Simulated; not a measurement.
All numbers below come from DFT PBE, scalar-relativistic, plane waves, PAW. All cells share a 420 eV cutoff and Γ-centred k meshes spaced about 0.3 Å⁻¹ or finer (0.25 for metals, 2π included). No spin polarisation.

A search over trial structures of CsLi2GaN2 gave this relaxed cell.

```xyz
12
Lattice="6.3064 0.0000 0.0000 2.4555 6.1023 0.0000 2.3041 1.3817 7.1458" Properties=species:S:1:pos:R:3 pbc="T T T"
Cs    4.3070    3.3725    1.9671
Cs    6.7590    4.1115    5.1787
Li    7.1695    6.4608    2.4629
Li    8.3087    7.1553    6.0876
Li    2.7573    0.3287    1.0582
Li    3.8964    1.0231    4.6828
Ga    0.0000    0.0000    0.0000
Ga    1.1520    0.6909    3.5729
N     5.2834    6.6231    3.0567
N     6.4080    7.0168    6.7087
N     4.6579    0.4672    0.4370
N     5.7825    0.8608    4.0890
```

**Question.** Is this structure dynamically stable?

**Answer.** As far as tested, yes. The phonons at Γ show no imaginary mode. After random moves of the atoms it relaxes back. Other q points weren't tested. The optical modes at Γ run from 25 to 842 cm⁻¹ without the long-range field that lifts LO modes in polar insulators. Around Cs lie 1 Li at 3.08 Å, 5 N at 3.30–3.60 Å, 1 Li at 3.32 Å and 2 Li at 3.53–3.61 Å; Li on its first site is surrounded by 3 N at 1.98–2.03 Å, 2 Li at 2.41–2.46 Å, 2 Ga at 2.95–2.98 Å, 1 Cs at 3.08 Å and 1 Cs at 3.61 Å; Ga on its first site is surrounded by 2 N at 1.77 Å, 4 Li at 2.95–2.97 Å, 2 Li at 3.72 Å, 2 Ga at 3.82 Å and 2 Cs at 3.84 Å; N on its first site is surrounded by 1 Ga at 1.76 Å, 3 Li at 1.98–2.01 Å, 2 N at 3.15–3.20 Å, 2 Cs at 3.39–3.56 Å and 1 N at 3.52 Å; 3 more sites not described.

Wall time of the runs, where recorded: PBE cell relaxation (12 atoms), 3.7 min on one thread; PBE phonon run, 7 min on 3 threads. They ran on AMD EPYC 9R45 (Zen 5). Launch command of the longer: `dft run input.yaml --threads 3 --pin off --max-ram 7680MiB --backend cpu --events-out ev --progress --plain --runs-dir out`. Each time covers all that its run computed. The hosts were shared with other jobs. The program was a development build.
